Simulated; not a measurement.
Method: DFT PBE, scalar-relativistic, plane waves, PAW, and for the lanthanide a 4f-in-core norm-conserving potential. Settings: cutoffs of 630 to 770 eV as the potentials ask, Γ-centred meshes spaced at most about 0.3 Å⁻¹, and about 0.25 Å⁻¹ or finer for metals (2π included), Gaussian smearing. No spin polarisation in the final relaxations.

Each of these unrelaxed guesses is relaxed in cell and atoms within its symmetry. A guess keeps its type if space group and coordination stay and the shape of the cell changes little (axis ratios within about 15 %, angles within 6°); the volume may change.

1. ErC4

```cif
data_structure
_symmetry_space_group_name_H-M 'Cmmm'
_symmetry_Int_Tables_number 65
_cell_length_a 4.3075
_cell_length_b 4.5515
_cell_length_c 7.7008
_cell_angle_alpha 90.000
_cell_angle_beta 90.000
_cell_angle_gamma 90.000
_cell_volume 150.98
loop_
_atom_site_label
_atom_site_type_symbol
_atom_site_symmetry_multiplicity
_atom_site_Wyckoff_symbol
_atom_site_fract_x
_atom_site_fract_y
_atom_site_fract_z
_atom_site_occupancy
Er1 Er 2 c 0.50000 0.00000 0.50000 1
C1 C 4 k 0.00000 0.00000 0.27646 1
C2 C 2 d 0.00000 0.00000 0.50000 1
C3 C 2 a 0.00000 0.00000 0.00000 1
```

2. TmHgCl

```cif
data_structure
_symmetry_space_group_name_H-M 'Pmmm'
_symmetry_Int_Tables_number 47
_cell_length_a 4.1471
_cell_length_b 4.1902
_cell_length_c 4.2777
_cell_angle_alpha 90.000
_cell_angle_beta 90.000
_cell_angle_gamma 90.000
_cell_volume 74.33
loop_
_atom_site_label
_atom_site_type_symbol
_atom_site_symmetry_multiplicity
_atom_site_Wyckoff_symbol
_atom_site_fract_x
_atom_site_fract_y
_atom_site_fract_z
_atom_site_occupancy
Tm1 Tm 1 a 0.00000 0.00000 0.00000 1
Hg1 Hg 1 h 0.50000 0.50000 0.50000 1
Cl1 Cl 1 f 0.50000 0.50000 0.00000 1
```

3. DyGaH4

```cif
data_structure
_symmetry_space_group_name_H-M 'F-43m'
_symmetry_Int_Tables_number 216
_cell_length_a 6.7922
_cell_length_b 6.7922
_cell_length_c 6.7922
_cell_angle_alpha 90.000
_cell_angle_beta 90.000
_cell_angle_gamma 90.000
_cell_volume 313.35
loop_
_atom_site_label
_atom_site_type_symbol
_atom_site_symmetry_multiplicity
_atom_site_Wyckoff_symbol
_atom_site_fract_x
_atom_site_fract_y
_atom_site_fract_z
_atom_site_occupancy
Dy1 Dy 4 b 0.50000 0.00000 0.00000 1
Ga1 Ga 4 d 0.25000 0.25000 0.75000 1
H1 H 16 e 0.37583 0.37583 0.12417 1
```

4. TmF4

```cif
data_structure
_symmetry_space_group_name_H-M 'P-43m'
_symmetry_Int_Tables_number 215
_cell_length_a 4.4170
_cell_length_b 4.4170
_cell_length_c 4.4170
_cell_angle_alpha 90.000
_cell_angle_beta 90.000
_cell_angle_gamma 90.000
_cell_volume 86.17
loop_
_atom_site_label
_atom_site_type_symbol
_atom_site_symmetry_multiplicity
_atom_site_Wyckoff_symbol
_atom_site_fract_x
_atom_site_fract_y
_atom_site_fract_z
_atom_site_occupancy
Tm1 Tm 1 a 0.00000 0.00000 0.00000 1
F1 F 4 e 0.24378 0.75622 0.75622 1
```

5. DyRhN2 (collinear spin from parallel moments)

```cif
data_structure
_symmetry_space_group_name_H-M 'P4/mmm'
_symmetry_Int_Tables_number 123
_cell_length_a 3.2573
_cell_length_b 3.2573
_cell_length_c 4.5940
_cell_angle_alpha 90.000
_cell_angle_beta 90.000
_cell_angle_gamma 90.000
_cell_volume 48.74
loop_
_atom_site_label
_atom_site_type_symbol
_atom_site_symmetry_multiplicity
_atom_site_Wyckoff_symbol
_atom_site_fract_x
_atom_site_fract_y
_atom_site_fract_z
_atom_site_occupancy
Dy1 Dy 1 d 0.50000 0.50000 0.50000 1
Rh1 Rh 1 a 0.00000 0.00000 0.00000 1
N1 N 1 c 0.50000 0.50000 0.00000 1
N2 N 1 b 0.00000 0.00000 0.50000 1
```

Question: Which keep their type?

Answer: Guesses 3, 4 and 5 keep their type.

```tsv
guess	kept	start group	end group	V start (Å³/atom)	V end	b/a and c/a, end over start	nearest neighbours start	nearest neighbours end
1	no	Cmmm	P4/mmm	15.1	12.6	-	C 1/2, Er 4	C 2, Er 12
2	no	Pmmm	P4/mmm	24.8	28.5	-	Cl 2, Hg 2, Tm 4	Cl 4, Hg 2, Tm 4
3	yes	F-43m	F-43m	13.1	10.1	1.00, 1.00	Dy 16, Ga 16, H 6	Dy 16, Ga 16, H 6
4	yes	P-43m	P-43m	17.2	17.1	1.00, 1.00	F 1, Tm 4	F 1, Tm 4
5	yes	P4/mmm	P4/mmm	12.2	12.4	1.00, 0.98	Dy 6, N 6, Rh 6	Dy 6, N 6, Rh 6
```

Neighbours count within 15 % of an atom's shortest distance; end groups are read at 0.02 Å (0.05 Å in metals).

Spin–orbit coupling, which can matter for Hg, is left out. In ErC4 P4/mmm, TmF4 P-43m an odd number of valence electrons (the lanthanide is held trivalent, its 4f shell in the core) allows no gap without spin; another valence of the lanthanide, a larger cell or a magnetic state could open one. A magnetic state wasn't ruled out in cells without spin, among them TmF4 P-43m. Cells relaxed within their symmetry can be saddle points.

The lanthanide is trivalent by construction, without f bands, f moments or other valences.

In counts of neighbours, a slash parts the counts of unlike sites.

Cost: 5 of the runs behind this (PBE cell relaxation; inputs of 3 to 6 atoms) took 67 s to 7.6 min of wall time each (median 3.9 min), on one thread of Intel Xeon at 2.5 GHz (Skylake/Cascade Lake). Launch command: `dft run input.yaml --threads 1 --pin off --max-ram 2560MiB --backend cpu --events-out ev --progress --plain --runs-dir out`. The hosts were shared, so the times are rough. The program was a development build.
